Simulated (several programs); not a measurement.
What each method gives for BaFBr (Janus 2H monolayer)

BaFBr as a Janus 2H monolayer, relaxed with r2SCAN in the unnamed code, was computed with several methods. The sheet's in-plane cell has a = 4.224 Å, b = 4.224 Å (γ = 120.0°), and its outermost atoms lie 3.13 Å apart along the normal. Ba is surrounded by 3 F at 2.67 Å and 3 Br at 3.18 Å; F is surrounded by 3 Ba at 2.67 Å and 1 Br at 3.13 Å; Br is surrounded by 1 F at 3.13 Å and 3 Ba at 3.18 Å. No spin polarisation and no zero-point or thermal motion; the cell was built from a prototype and may be hypothetical.

```xyz
3
Lattice="4.2245 0.0000 0.0000 -2.1122 3.6585 0.0000 0.0000 0.0000 31.2375" Properties=species:S:1:pos:R:3 pbc="T T F"
Ba    0.0000    2.4390    9.3218
F     2.1122    1.2195   10.4044
Br    2.1122    1.2195    7.2737
```
The sheet repeats along a and b alone.

Gaps and times are for a single point on this cell. Times are rough, from shared hosts (Arm Neoverse V2). PM6 (MOPAC), PM7 (MOPAC), GFN1-xTB (tblite), GFN2-xTB (tblite) treat a cluster of cells at its zone centre, which samples few k points: where these miss a band edge, the gap comes out too large for that reason alone. Gaps from k meshes are read at a limited set of points (mesh, symmetry points, PBE's band edges), so each method's own least gap may be somewhat smaller. xTB and the PM methods were fitted mostly to molecules, and can miss a solid's gap by electronvolts. Minimal bases can be far off for gaps. Times of the plane-wave rungs are withheld (a dash), since they come from other jobs, hosts and meshes; the meshes of hybrids and Hartree-Fock don't converge their gaps to the digits shown. GLLB-SC's gap includes the derivative discontinuity. d marks a direct gap, i an indirect one (no mark: not told apart).

```
                          method              kind  gap (eV)  atoms computed  processor time
                     PM7 (MOPAC)    semi-empirical      6.13         cluster               –
               GFN1-xTB (tblite)     tight binding      2.07         cluster               –
                     PM6 (MOPAC)    semi-empirical      3.42         cluster               –
               GFN2-xTB (tblite)     tight binding      2.66         cluster               –
light PBE (260 eV, its own mesh)  light plane-wave    3.90 d               3           4.5 s
                             LDA         semilocal    3.68 d               3               –
          PBE/single zeta (GPAW)       small basis    4.06 i               3               –
                             PBE         semilocal    3.90 d               3               –
                          r2SCAN         semilocal    4.38 d               3               –
                  GLLB-SC (GPAW)   model potential      7.86               3               –
                         PBE+SOC         semilocal    3.75 d               3               –
                           HSE06            hybrid    4.93 d               3               –
                            PBE0            hybrid    5.64 d               3               –
                    Hartree-Fock    exact exchange    9.02 d               3               –
                         LC-ωPBE            hybrid    9.14 d               3               –
                       HSE06+SOC            hybrid    4.77 d               3               –
```

Against HSE06 (4.93 eV) the nearest gap at the points sampled is that of HSE06+SOC (-0.17 eV) and the farthest that of LC-ωPBE (+4.20 eV). HSE06 is only a yardstick of convenience: for gaps this wide it usually falls short of measured ones, so a larger value can be the better one.

Only the rows marked +SOC include spin-orbit coupling.
